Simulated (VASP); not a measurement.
# SiC: relaxation of the cell

SiC, F-43m (no. 216), 2 atoms in the cell. PBE; PAW potentials Si_GW, C_GW (PBE set).

What the run is for: choice of potentials; Relaxation passes: 2.

## Input

INCAR.step1:
```
SYSTEM = SiC
GGA = PE
ISMEAR = 0
SIGMA = 0.03
LWAVE = .FALSE.
LCHARG = .FALSE.
NSW = 60
PREC = Accurate
LASPH = .TRUE.
LREAL = .FALSE.
ALGO = Normal
EDIFF = 1E-7
NELM = 120
GGA_COMPAT = .FALSE.
IBRION = 2
ISIF = 3
EDIFFG = -0.005
NELMIN = 4
ENCUT = 630
EFERMI = MIDGAP
```

INCAR.step3, as INCAR.step1 but for:
```
- NSW = 60
- IBRION = 2
- ISIF = 3
- EDIFFG = -0.005
- NELMIN = 4
+ ISIF = 2
```

KPOINTS:
```
k-points
0
Gamma
  9 9 9
```

POSCAR.step1:
```
SiC
1.0
    0.0000000000      2.1790000000      2.1790000000
    2.1790000000      0.0000000000      2.1790000000
    2.1790000000      2.1790000000      0.0000000000
Si C
1 1
Direct
    0.0000000000      0.0000000000      0.0000000000
    0.7500000000      0.7500000000      0.7500000000
```

Commands (each step's output is kept before the next begins):
```
cat potpaw_PBE.64/Si_GW/POTCAR potpaw_PBE.64/C_GW/POTCAR > POTCAR
cp INCAR.step1 INCAR
cp POSCAR.step1 POSCAR
mpirun -np 1 vasp_std > vasp.out
cp CONTCAR POSCAR
mpirun -np 1 vasp_std > vasp.out
cp CONTCAR POSCAR
cp INCAR.step3 INCAR
mpirun -np 1 vasp_std > vasp.out
```

## Result

- Volume (A^3): 21.011
- Pressure left (GPa): 0.00
- Ionic steps: 4
- SCF steps in all: 54

Ionic steps, the passes one after another, each with its plane waves set up anew:

| Step | Energy (eV) | Volume (A^3/atom) | Pressure (GPa) | SCF steps |
|---|---|---|---|---|
| 1 | -15.05726 | 10.3460 | 3.36 | 13 |
| 2 | -15.05704 | 10.6740 | -3.28 | 8 |
| 3 | -15.06055 | 10.5055 | 0.00 | 7 |
| 4 | -15.06067 | 10.5055 | -0.00 | 13 |

The volume after each pass is 10.5055, 10.5055 A^3/atom.

VASP 6.6.1 took 38 s on 1 core (Intel Xeon Platinum 8488C (Sapphire Rapids)), a shared host.
